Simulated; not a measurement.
A run on In₂GaAs₃ as one 6-atom ordering (P3m1) on the zincblende lattice left the output below. The geometry is the r2SCAN minimum.

The cell given to it:
```xyz
6
Lattice="4.2201 0.0000 0.0000 -2.1100 3.6547 0.0000 0.0000 0.0000 10.3471" Properties=species:S:1:pos:R:3 pbc="T T T"
Ga    0.0000    0.0000    0.0048
In    2.1100    1.2182    6.9666
In    0.0000    2.4365    3.3915
As    2.1100    1.2182    9.6130
As    0.0000    2.4365    6.0230
As    0.0000    0.0000    2.4557
```

What the program printed (shortened):
```
scf.n_extra_bands = 5 over 42 filled bands (N_el = 84.0): the run solves 47 bands
Functional definition: HSE06
Crystal: 6 atoms, lattice volume = 159.586 Å³
Basis set: ecut = 420 eV, 3125 PW (Γ)
Bands: 47, of which v1, the nominal top of the filled ones, is band 42 counted from 1 (41 counted from 0)
Symmetry: 6 space group operations
Space group: P3m1 (ITA 156)
k-points: 14 of 72 (time reversal used)
[warm-up without exact exchange]
SCF 1 converged in 12 iterations: F = -29548.581007 eV  dr2 = 1.29e-10
[exact exchange on]
Exchange kernel: α = 0.2500, screened, ω = 0.2079 Å⁻¹, Wigner–Seitz truncation, v(0) = 1046.5018 eV·Å³, q-mesh 6×6×2
preconditioner: auto → none  [insulator: Δε(μ)=0.245 eV  σ=0.020 eV  ℏωp=21.6 eV]
SCF 2 stopped early in 8 iterations: F = -29560.746680 eV  dr2 = 5.05e-6
hybrid outer 1: dexx = +3.388e-2 eV, tail = 1.99e-4 eV
SCF 3 converged in 9 iterations: F = -29560.747157 eV  dr2 = 1.20e-10
hybrid outer 2: dexx = +3.694e-6 eV, tail = 8.53e-8 eV, Δε = 3.96e-3 eV, ΔF = 8.74e-3 eV/Å
SCF 4 converged in 3 iterations: F = -29560.747157 eV  dr2 = 2.28e-10
hybrid outer 3: dexx = +1.818e-9 eV, tail = 5.59e-10 eV, Δε = 6.07e-5 eV, ΔF = 9.83e-5 eV/Å
hybrid SCF converged: 3 outer / 20 inner (+12 warm-up)
Free energy (F): -29560.747157 eV
Fermi energy:    7.477708 eV
--- Per-component energies (eV) ---
  E_band       = -1168.570086
  E_kinetic    = 908.354294
  E_local      = -10646.251611
  E_nonlocal   = -851.772639
  E_hartree    = 5230.646789
  E_xc         = -587.925571
  E_vxc        = -394.453603
  E_exx        = -296.312322
  E_paw        = -15670.797808
  E_vpaw       = -53.114521
  E_ewald      = -7645.542226
  E_core_change = -1.146028
  E_smearing   = -0.000003
--- Forces (eV/Å), atoms counted from 1 ---
  atom   1  Ga      0.00000      0.00000    -0.00700
  atom   2  In      0.00000      0.00000    -0.01008
  atom   3  In      0.00000      0.00000    -0.00796
  atom   4  As      0.00000      0.00000    -0.04559
  atom   5  As      0.00000      0.00000      0.01025
  atom   6  As      0.00000      0.00000      0.06038
--- Stress (GPa, compression-positive) ---
        0.051332       0.000000       0.000000
        0.000000       0.051332       0.000000
        0.000000       0.000000       0.083576
  P = ⅓ Tr σ = 0.0621 GPa (0.621 kbar)
--- Band table (eV; the first three rows and the last of 14) ---
  k-point 0: bands = […, 6.1005, 6.5691, 6.5691, 7.1456, 7.3008, 7.3008, 7.6408, 8.7634, 9.4493, 11.7499, …]
  k-point 1: bands = […, 6.0298, 6.0298, 6.8544, 6.8544, 7.0534, 7.0534, 8.3001, 9.3522, 9.5588, 11.9670, …]
  k-point 2: bands = […, 5.0138, 5.3537, 5.5846, 6.3641, 6.8290, 6.8547, 9.2596, 9.9952, 10.6540, 11.6272, …]
  k-point 13: bands = […, 3.6752, 3.8912, 3.9263, 4.8409, 4.9533, 5.0149, 11.3384, 11.4185, 11.4655, 11.9641, …]
```

The file bands.tsv (bands near the Fermi energy, numbered from 0, rounded):
```tsv
# k_distance	band_37	band_38	band_39	band_40	band_41	band_42	band_43	band_44	band_45
# fermi_ev = 7.477708
# [0, 0, 0] at k_distance = 0.000000
# [0.5, 0, 0] at k_distance = 0.859601
# [0.3333333333, 0.3333333333, 0] at k_distance = 1.355891
# [0, 0, 0.5] at k_distance = 2.393872
# [0.5, 0, 0.5] at k_distance = 3.253472
# [0.3333333333, 0.3333333333, 0.5] at k_distance = 3.749763
# [0, 0, 0.05] at k_distance = 4.779271
# levels_relative_to = fermi_ev
0.000	-0.909	-0.909	-0.332	-0.177	-0.177	0.163	1.286	1.972	4.272
0.860	-2.860	-2.730	-2.613	-1.827	-1.644	1.811	2.145	2.701	2.858
1.356	-3.930	-3.851	-2.201	-2.105	-1.968	2.687	2.707	2.730	5.530
2.394	-1.448	-0.623	-0.623	-0.424	-0.424	0.822	1.874	2.081	4.489
3.253	-3.311	-2.717	-2.309	-1.346	-1.267	1.285	2.137	2.622	3.713
3.750	-3.587	-3.551	-2.637	-2.524	-2.463	3.861	3.941	3.988	4.486
4.779	-0.903	-0.903	-0.435	-0.181	-0.181	0.244	1.296	1.974	4.277
```
In order the rows are Γ, M, K, A, L, H, Γ–A (0.10).

Question: What input produced it? Give the YAML.

Answer:
```yaml
crystal:
  # lattice and atoms as above
kpoints:
  mp_grid: { grid: [6, 6, 2] }
  band_path:
    path:
      - [0.0, 0.0, 0.0]
      - [0.5, 0.0, 0.0]
      - [0.3333333333, 0.3333333333, 0.0]
      - [0.0, 0.0, 0.5]
      - [0.5, 0.0, 0.5]
      - [0.3333333333, 0.3333333333, 0.5]
      - [0.0, 0.0, 0.05]
    npoints: 1
hamiltonian:
  xc: hse06
scf:
  occupations: { method: fermi_dirac, width: 0.02 }
  n_extra_bands: 5
output:
  forces: true
  stress: true
  eigenvalues: true
```
The exchange loop and the term E_exx show exact exchange. A single point prints forces and stress when the output block asks for them. Keys that aren't typed take their defaults; thresholds and the kind of smearing can't be read off these lines.

Command: `dft run input.yaml --threads 4 --pin off --max-ram 6451MiB --backend cpu --events-out ev --progress --plain --runs-dir out`. Wall time 6.3 min on 4 threads of AMD EPYC (Zen 3) (shared host); peak host memory 3.7 GiB.

The calculation is spin-unpolarised, and the structure need not be a phase that has been made.

Spin-orbit coupling is left out, which matters wherever the heavy atoms make up the band edges.

The stress of a hybrid is loosely converged in these runs.
